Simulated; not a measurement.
The calculation used an electronic-structure code, DFT PBE, scalar-relativistic, plane waves, PAW. Settings: cutoff 420 eV, Γ-centred meshes spaced at most about 0.3 Å⁻¹, and about 0.25 Å⁻¹ or finer for metals (2π included), Gaussian smearing. No spin polarisation.

Temperature and zero-point effects are left out.

Question: Order these relaxed structures of LaY4F by energy, lowest first, with the energy over the lowest of them.
1.

```xyz
6
Lattice="6.7936 0.0000 0.0000 0.0000 6.7936 0.0000 0.0000 0.0000 4.9765" Properties=species:S:1:pos:R:3 pbc="T T T"
La    3.3968    3.3968    2.4883
Y     1.6431    1.6431    0.0000
Y     5.1505    5.1505    0.0000
Y     5.1505    1.6431    0.0000
Y     1.6431    5.1505    0.0000
F     3.3968    3.3968    0.0000
```

2.

```xyz
6
Lattice="6.0659 0.0000 0.0000 -3.0329 5.2532 0.0000 0.0000 0.0000 6.0243" Properties=species:S:1:pos:R:3 pbc="T T T"
La    0.0000    0.0000    0.0000
Y     0.0000    3.5021    4.5603
Y     0.0000    3.5021    1.4640
Y     3.0329    1.7511    4.5603
Y     3.0329    1.7511    1.4640
F     0.0000    0.0000    3.0122
```

Answer: 2 (0 meV/atom), 1 (202 meV/atom). Forms: cell 2 P6/mmm; cell 1 P4/mmm. Counting La or Y atoms around F (for each partner element, those within 1.25 times its shortest distance or 1.15 times the sum of covalent radii, where it is the nearest in units of that sum or under 1.3): cell 2 has F 2; cell 1 has F 6. Both come from invented guesses. The lowest form computed isn't among them: it has space group P-6m2 (No. 187), 30.9 Å³/atom and lies 252 meV/atom below the best shown.

Cells relaxed within their symmetry can be saddle points. Some structure types and database cells were kept out of the candidates from the start, so a known form may be missing.
